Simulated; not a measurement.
## A trial form of SiSn5

All numbers below come from an electronic-structure code, DFT PBE, scalar-relativistic, plane waves, PAW. Cutoff 420 eV, Gaussian smearing, Γ-centred meshes. Cell and atoms relax first on a coarse mesh, the cell is then made exact in the group found at 0.06 to 0.08 Å, and last on a converged mesh; the steps can't lower the symmetry of their start. No spin polarisation.

This trial cell of SiSn5 was written down by chemical analogy (I-4m2, No. 119). Its size is a guess.

```cif
data_structure
_symmetry_space_group_name_H-M 'I-4m2'
_symmetry_Int_Tables_number 119
_cell_length_a 5.6600
_cell_length_b 5.6600
_cell_length_c 9.2500
_cell_angle_alpha 90.000
_cell_angle_beta 90.000
_cell_angle_gamma 90.000
_cell_volume 296.33
loop_
_atom_site_label
_atom_site_type_symbol
_atom_site_symmetry_multiplicity
_atom_site_Wyckoff_symbol
_atom_site_fract_x
_atom_site_fract_y
_atom_site_fract_z
_atom_site_occupancy
Si1 Si 2 a 0.00000 0.00000 0.00000 1
Sn1 Sn 4 f 0.50000 0.00000 0.41667 1
Sn2 Sn 4 e 0.00000 0.00000 0.33333 1
Sn3 Sn 2 c 0.00000 0.50000 0.25000 1
```

Formation energies are uncorrected and refer to the elements' standard structures at the same level. The references include grey tin.

Question: Which structure results?

Answer: The symmetry stays I-4m2 (No. 119). The volume per atom grows by 6.8 %, from 24.7 to 26.4 Å³. The shortest distance goes from 2.93 Å (Si–Sn and Sn–Sn) to 2.94 Å (Sn–Sn). Conventional cell: a = 5.744 Å, c = 9.593 Å. Around Si lie 6 Sn at 2.95–3.02 Å; around Sn on a site of symmetry 2mm lie 2 Si at 2.95 Å, 3 Sn at 3.07–3.09 Å, 1 Sn at 3.42 Å and 4 Sn at 3.70–3.79 Å; Sn on a second site of symmetry 2mm is surrounded by 4 Sn at 2.94–3.07 Å, 1 Si at 3.02 Å and 5 Sn at 3.56–3.79 Å; Sn on a site of symmetry -4m2 is surrounded by 6 Sn at 2.94–3.09 Å.

```
CELL_PARAMETERS angstrom
-2.87206 2.87206 4.79668
2.87206 -2.87206 4.79668
2.87206 2.87206 -4.79668
ATOMIC_POSITIONS crystal
Si 0.00000 0.00000 0.00000
Sn 0.42815 0.92815 0.50000
Sn 0.07185 0.57185 0.50000
Sn 0.31461 0.31461 0.00000
Sn 0.75000 0.25000 0.50000
Sn 0.68539 0.68539 0.00000
```

Question: How does it come out in energy, and is it a metal?

Answer: The energy over the elements is +0.18 eV/atom and the gap on the 8×8×8 mesh of the 6-atom cell is 0 eV (a metal).

A positive value: parting into the elements would lower its energy.

The last run used Gaussian smearing of 0.10 eV. A later test with randomly moved atoms came back to the same energy, though modes that don't fit the test's cell weren't probed. Another cell of the same search, in P-3m1, lies 62 meV/atom lower, so this cell isn't the stable form at this level.

Time and hardware: 3 of the runs behind this (PBE cell relaxation; inputs of 6 to 12 atoms) took 10 s to 2.1 min of wall time each, on one thread of AMD EPYC 9R45 (Zen 5). Launch command: `dft run input.yaml --threads 1 --pin off --max-ram 2560MiB --backend cpu --events-out ev --progress --plain --runs-dir out`. The hosts were shared, so the times are rough. The program was a development build.
